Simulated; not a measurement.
Relaxing Ti₃Pt

Level of theory: DFT PBE, scalar-relativistic, plane waves, PAW. Cutoff 420 eV, Γ-centred k mesh, Gaussian smearing, no spin polarisation in the final step.

This is the end of a relaxation of cell and atoms.

```
CELL_PARAMETERS angstrom
-1.90717 1.90717 4.47853
1.90717 -1.90717 4.47853
1.90717 1.90717 -4.47853
ATOMIC_POSITIONS crystal
Ti 0.50000 0.50000 0.00000
Ti 0.25000 0.75000 0.50000
Ti 0.75000 0.25000 0.50000
Pt 0.00000 0.00000 0.00000
```

Formation energies are uncorrected and refer to the elements' standard structures at the same level.

What space group does it have?

I4/mmm (No. 139). Conventional cell: a = 3.814 Å, c = 8.957 Å. Ti on Wyckoff site b (1 atom of the primitive cell) has 4 Pt at 2.70 Å and 8 Ti at 2.94 Å; around Ti on Wyckoff site d (2 atoms of the primitive cell) lie 4 Ti at 2.70 Å, 4 Pt at 2.94 Å and 4 Ti at 2.94 Å; Pt is coordinated by 4 Ti at 2.70 Å and 8 Ti at 2.94 Å.

How far does it lie from the elements in energy?

-0.48 eV/atom.

Is it a metal?

Yes, bands cross the Fermi level on the 16×16×16 mesh.

The final run used a 16×16×16 mesh on its 4-atom cell and 0.10 eV smearing. The k mesh leaves about 4 meV/atom of noise in metals. Spin–orbit coupling is left out. The cell came from a trial start, so Ti₃Pt may not exist in this structure.

Cost: 2 runs of about 5.4 core-minutes in all, on Arm Neoverse V1 (shared hosts).